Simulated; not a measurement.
**HfIn₂Se₅: start and end of a relaxation**

The guess for HfIn₂Se₅ was proposed by analogy with related compounds (P-3m1, No. 164). Its size is a guess.

POSCAR.start

```
Hf In Se
1.0
     3.93000    0.00000    0.00000
    -1.96500    3.40348    0.00000
     0.00000    0.00000   15.90000
Hf In Se
1 2 5
Direct
  0.00000 0.00000 0.00000
  0.33333 0.66667 0.39000
  0.66667 0.33333 0.61000
  0.66667 0.33333 0.90100
  0.33333 0.66667 0.09900
  0.66667 0.33333 0.30000
  0.33333 0.66667 0.70000
  0.00000 0.00000 0.50000
```

Theory: DFT PBE, scalar-relativistic, plane waves, PAW. Cutoff 420 eV, Gaussian smearing, Γ-centred meshes. Cell and atoms relax first on a coarse mesh, the cell is then made exact in the group found at 0.06 to 0.08 Å, and last on a converged mesh; the steps can't lower the symmetry of their start. No spin polarisation.

POSCAR.end

```
Hf In Se
1.0
     3.91870    0.00000    0.00000
    -1.95935    3.39369    0.00000
     0.00000    0.00000   17.56821
Hf In Se
1 2 5
Direct
  0.00000 0.00000 0.00000
  0.33333 0.66667 0.39175
  0.66667 0.33333 0.60825
  0.66667 0.33333 0.91404
  0.33333 0.66667 0.08596
  0.66667 0.33333 0.31269
  0.33333 0.66667 0.68731
  0.00000 0.00000 0.50000
```

The symmetry stays P-3m1 (No. 164). The volume per atom grows by 9.9 %, from 26.6 to 29.2 Å³. The shortest distance goes from 2.68 Å (In–Se) to 2.65 Å (In–Se). The ratio c/a of the conventional cell changes by a factor of 1.11.

```yaml
Volume_per_atom: 29.2 Å³
Density: 5.7 g/cm³
Formation_energy: −0.788 eV/atom
Gap_on_the_12×12×2_mesh_of_the_8-atom_cell: 0.22 eV
```

The zero of energy is the elements' standard structures at the same level; no fitted shifts are applied. It lies below the elements, which doesn't yet make it stable against other compounds or structures.

The last run used Gaussian smearing of 0.01 eV. Weakly bound directions are ill-defined at this level, which has no dispersion term. Spin–orbit coupling, which can matter for Hf, is left out. The reference form of Se is held partly by dispersion forces, which this level lacks. Small gaps are read on the mesh alone, and bands can cross between its points. Symmetry constrained the relaxation, so the result can be a saddle point.

Cost: 3 of the runs behind this (PBE cell relaxation; inputs of 8 atoms) took 12 s to 6.2 min of wall time each, on one thread of Intel Xeon 6975P-C (Granite Rapids). Launch command: `dft run input.yaml --threads 1 --pin off --max-ram 2560MiB --backend cpu --events-out ev --progress --plain --runs-dir out`. The hosts were shared with other jobs. The program was a development build.
